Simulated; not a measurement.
Fixed-spin-moment curve of BaCrSn$_{2}$O$_{6}$

BaCrSn$_{2}$O$_{6}$ is taken as a small unrelaxed cell with one substitutional d or f atom, 10 atoms in the cell. One Ba of COD entry 1538370 is replaced by Cr, with no charge compensation.

```xyz
10
Lattice="8.2170 0.0000 0.0000 0.0000 4.1085 0.0000 0.0000 0.0000 4.1085" Properties=species:S:1:pos:R:3 pbc="T T T"
Sn    0.0000    0.0000    0.0000
Sn    4.1085    0.0000    0.0000
Ba    2.0543    2.0543    2.0543
Cr    6.1628    2.0543    2.0543
O     2.0543    0.0000    0.0000
O     6.1628    0.0000    0.0000
O     0.0000    2.0543    0.0000
O     4.1085    2.0543    0.0000
O     0.0000    0.0000    2.0543
O     4.1085    0.0000    2.0543
```

Numbers behind element symbols give the atom's place in this list.

Level of theory: DFT, PBE, PAW, plane waves, scalar-relativistic in a development build ahead of 0.2.0.

```yaml
Plane-wave_cutoff: 420 eV
k-point_mesh: 2×3×3 (Γ-centred)
Occupations: Fermi–Dirac smearing, 0.05 eV
Valence_electrons: 88
```

Site moments are integrals over atomic spheres and don't add up to the total.

A semilocal functional without U tends to delocalise d and f electrons, and can give a metal where the real compound is an insulator.

For a metal this mesh leaves errors of several meV/atom.

The total moment of the cell is held fixed (separate Fermi levels for the two spins), shared at the start among the Cr atoms with one sign; no search for lower states follows. Energies are free energies per cell above the lowest run, the runs with a free moment included. A row is the solution that its start led to, not a proven minimum at that M. The run at M = 0 starts without moments and gives the spin-unpolarised solution. The cell holds one magnetic atom, so only parallel order fits; orders in a larger cell may lie lower. The program warns that the SCF threshold is loose for stress, so pressures can be off by 0.1 GPa or more.

The run at M = 3.03 μB took 7.7 s on 4 threads of Arm Neoverse N1 (shared host), peak memory 0.58 GiB.

```csv
fixed M (μB/cell),F − F(lowest) (meV/cell),moments of Cr4 O6 (μB),absolute moment (μB),pressure (GPa)
0.00,3009,0.00 0.00,0.00,-0.2
0.76,1799,0.79 -0.02,2.11,-0.3
1.51,1605,1.47 -0.02,2.37,-0.2
2.27,1307,2.28 -0.10,2.99,0.0
3.03,873,2.98 -0.12,3.49,0.0
3.78,163,3.80 -0.13,4.35,0.4
4.54,229,3.98 -0.04,4.62,0.7
5.29,860,4.19 0.14,5.29,2.4
6.05,1976,4.35 0.29,6.05,4.8
```

The lowest fixed-moment run is the one at M = 3.78 μB (163 meV). With the constraint released: “usual moment, free total moment [Cr4 3.00 μB]” ends at 4.00 μB, 0 meV; “usual moment scaled by 0.1, free total moment [Cr4 0.30 μB]” ends at 4.00 μB, 0 meV. At M = 0.76 μB the absolute moment far exceeds M, as opposite spins partly cancel within or between atoms, so the M = 0 row needn't join the others.
